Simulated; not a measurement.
LaGeSe: input and output

input.yaml

```yaml
crystal:
  lattice:
    - [0.15427, 4.23807, -0.061728]
    - [4.10932, 0.15427, 0.003639]
    - [2.123883, 2.330394, -8.860729]
  atoms:
    - { symbol: Ge, position: [0.432355, 0.955813, 0.977853] }
    - { symbol: La, position: [0.049006, 0.520202, 0.953964] }
    - { symbol: Ge, position: [0.170811, 0.206752, 0.710699] }
    - { symbol: La, position: [0.800533, 0.860753, 0.313485] }
    - { symbol: Se, position: [0.347845, 0.322879, 0.408529] }
    - { symbol: Se, position: [0.664081, 0.631958, 0.604024] }
kpoints:
  mp_grid: { grid: [5, 5, 2], shift: [0.0, 0.5, 0.0] }
magnetization:
  spin_polarized: true
scf:
  occupations: { method: fermi_dirac, width: 0.0288 }
  lower_state_search: "off"
  max_iter: 200
hamiltonian:
  pseudopotentials: { kind: paw }
  xc: pbe
total_charge: 1
basis:
  ecutwfc: 420
  fft_grid_basis: typed
output:
  forces: true
  stress: true
  eigenvalues: true
  bader: true
  populations: true
  elf: true
  write_potential: true
  volumetric_format: npy
  dos:
    e_range: [-12, 8]
    de: 0.05
    projected: { site_lists: { Ge: [Ge], La: [La], Se: [Se] } }
checkpoint:
  read: saved_state
```

The saved state is an earlier solution for the same cell, perhaps on another mesh. The state carries no moments; the state need not be the lowest.

Output (shortened):

```
La: projections on atomic orbitals take those of the free atom [Kr 4d10] 4f0 5s2 5p6 5d1 6s2, of charge +0.00 (hamiltonian.pseudopotentials.projection_atoms); the dataset's partial waves leave at most 1.9e-5 of an orbital's norm unspanned inside its sphere
Pseudopotentials: kind: paw
Pseudopotential: Ge, paw, valence charge 14, recommended cutoff 420 eV (normal), Ge.paw
Pseudopotential: La, paw, valence charge 11, recommended cutoff 420 eV (normal), La.paw
Pseudopotential: Se, paw, valence charge 16, recommended cutoff 420 eV (normal), Se.paw
Functional definition: PBE
  exchange = pbe_x(kappa = kappa, mu = beta*pi^2/3)
  correlation = pbe_c(beta = beta)
Crystal: 6 atoms, lattice volume = 153.564 Å³
Basis set: ecut = 420 eV, 3005 PW (Γ), exchange–correlation on 60×60×128 points (8 copies of the dense FFT grid, shifted against one another)
Bands: 49, of which v1, the nominal top of the filled ones, is band 41 counted from 1 (40 counted from 0)
Symmetry: 1 space group operations
Space group: P1 (ITA 1), of the structure as read, at distance tolerance 5.4e-5 Å
k-points: 26 of 50 (time reversal used)
Initial density: read from a saved state, or passed on in memory by an earlier SCF of this step, an earlier step, the calling program or the single point that the run made first
Functional: x = pbe(κ = 0.804, μ = 0.2195), c = pbe(β = 0.0667)
SCF iter   1: F=—  Δρ=2.39e-3  dr2=2.77e-3  dr2_m=0.00e0  M=0.000 μB ∫|m|=0.000 μB
SCF iter   2: F=—  Δρ=1.70e-3  dr2=1.40e-3  dr2_m=0.00e0  M=0.000 μB ∫|m|=0.000 μB
SCF iter   3: F=—  Δρ=7.20e-5  dr2=3.60e-5  dr2_m=0.00e0  M=0.000 μB ∫|m|=0.000 μB
SCF iter   4: F=—  Δρ=3.72e-5  dr2=1.32e-5  dr2_m=0.00e0  M=0.000 μB ∫|m|=0.000 μB
SCF iter   5: F=—  Δρ=1.71e-5  dr2=2.97e-6  dr2_m=0.00e0  M=0.000 μB ∫|m|=0.000 μB
SCF iter   6: F=—  Δρ=5.57e-6  dr2=3.35e-7  dr2_m=0.00e0  M=0.000 μB ∫|m|=0.000 μB
SCF iter   7: F=-32041.1597 eV  Δρ=2.65e-6  dr2=9.53e-8  dr2_m=0.00e0  M=0.000 μB ∫|m|=0.000 μB
Magnetization: 0.0000 μB (40.5000 up, 40.5000 down)
Absolute magnetization: 0.0000 μB (∫|ρ↑−ρ↓|)
Spin contamination: 0.0000 ħ² per cell (⟨S²⟩ above its minimum at these occupations)
Per-site moments (μB) at R_I (Å): [(0.0, 1.0692), (0.0, 1.0692), (0.0, 1.0936), (0.0, 1.0686), (0.0, 1.1019), (0.0, 1.0686)]
Free energy (F): -32041.1597 eV
Harris-Foulkes:  -32041.1597 eV  (|F-HF|=3.31e-8)
Internal energy: -32041.1527 eV  (E = F + TS)
E sigma→0 (E₀):  -32041.1562 eV
Entropy (-TS):   -0.0070 eV (-1.170 meV/atom)
Fermi energy:    10.4146 eV
--- Stress (GPa, compression-positive) ---
       18.6486      -0.5952      -2.5746
       -0.5952       7.5238      -0.9443
       -2.5746      -0.9443      13.9128
  P = ⅓ Tr σ = 13.3617 GPa (133.617 kbar)
--- Löwdin populations: 6 sites ---
  site symbol       q [e]    m [muB]
     0     Ge     13.9749     0.0000
     1     La     10.8468     0.0000
     2     Ge     13.6005     0.0000
     3     La     10.5354     0.0000
     4     Se     16.0052     0.0000
     5     Se     15.9122     0.0000
  spilling = 0.0015 (of n_electrons = 81.0000)
--- Bader charges: 6 sites ---
  site symbol  charge [e]  shift [e]    m [muB]
     0     Ge     -0.8170     0.0004     0.0000
     1     La      1.2082     0.0004     0.0000
     2     Ge      0.4832     0.0003     0.0000
     3     La      1.5830     0.0002     0.0000
     4     Se     -0.8784     0.0001     0.0000
     5     Se     -0.5789     0.0004     0.0000
```

Origin: a cell with a point defect, so it need not be a known compound. Caveats: the input typed no starting moments; the k mesh is coarse if the cell is a metal; atoms or cell far from equilibrium; charged cell with a uniform background; f levels without a U or exact exchange are poorly placed.

Timing: the run behind this (6 atoms in its input) needed 58 s (wall time) on one thread (processor not recorded). The program was a development build.
